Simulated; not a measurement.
Here is an unrelaxed guess for LiSi.

```
Li Si
1.0
     2.82712    1.63224    5.08155
    -2.82712    1.63224    5.08155
     0.00000   -3.26447    5.08155
Li Si
4 4
Cartesian
  0.0000 0.0000 14.0892
  0.0000 0.0000 1.1554
  0.0000 0.0000 5.0840
  0.0000 0.0000 10.1607
  0.0000 -1.6322 2.5408
  1.4136 0.8161 2.5408
  -1.4136 0.8161 2.5408
  0.0000 0.0000 7.6223
```

Method: DFT PBE, scalar-relativistic, plane waves, PAW. Cutoff 420 eV; k points 6×6×6 on the computed 8-atom cell (Γ-centred); Gaussian smearing, width 0.10 eV; no spin polarisation.

Energies over the elements count from the elements' standard structures at the same level, with no fitted energy shifts.

**Question.** What does a single point on this coarse mesh give?

**Answer.** The pressure is 3.1 GPa (the mean over three directions, positive in compression), the largest force is 2.78 eV/Å, and the energy is +0.50 eV/atom against the elements. The shortest distance is 2.14 Å.

**Question.** How much does it gain on relaxing, and where does it end?

**Answer.** Relaxing gains about 0.25 eV/atom (the start's value is from the coarse mesh, so the gain is rough) in 16 ionic steps and ends at +0.25 eV/atom on the finer mesh. The symmetry stays R-3m (No. 166). The volume per atom grows by 13.9 %, from 17.6 to 20.0 Å³. The shortest distance goes from 2.14 Å (Li–Si) to 2.57 Å (Li–Si). The ratio c/a of the conventional cell changes by a factor of 1.49. Conventional cell: a = 5.168 Å, c = 20.787 Å. Li on its first site has 3 Si at 2.57 Å, 1 Li at 2.74 Å and 3 Li at 2.99 Å; around Li on its second site lie 3 Si at 2.76 Å and 3 Li at 2.99 Å; Si on a site of symmetry 2/m is surrounded by 2 Li at 2.57 Å, 6 Si at 2.58 Å and 2 Li at 2.76 Å; 1 more site not described.

The last run used a 12×12×12 mesh for its 8-atom cell and Gaussian smearing of 0.10 eV. The relaxation can't lower the symmetry of the start. A structure relaxed within its symmetry needn't be a true minimum.

Wall times with 8 atoms in the input, where recorded: PBE single point, 6.8 s; PBE cell relaxation (2 runs), 82 s to 2.7 min each. They ran on one thread of Intel Xeon at 2.7 GHz. Launch command: `dft run input.yaml --threads 1 --pin off --max-ram 2560MiB --backend cpu --events-out ev --progress --plain --runs-dir out`. This isn't a like-for-like benchmark. The hosts were shared, so the times are rough. The program was a development build.
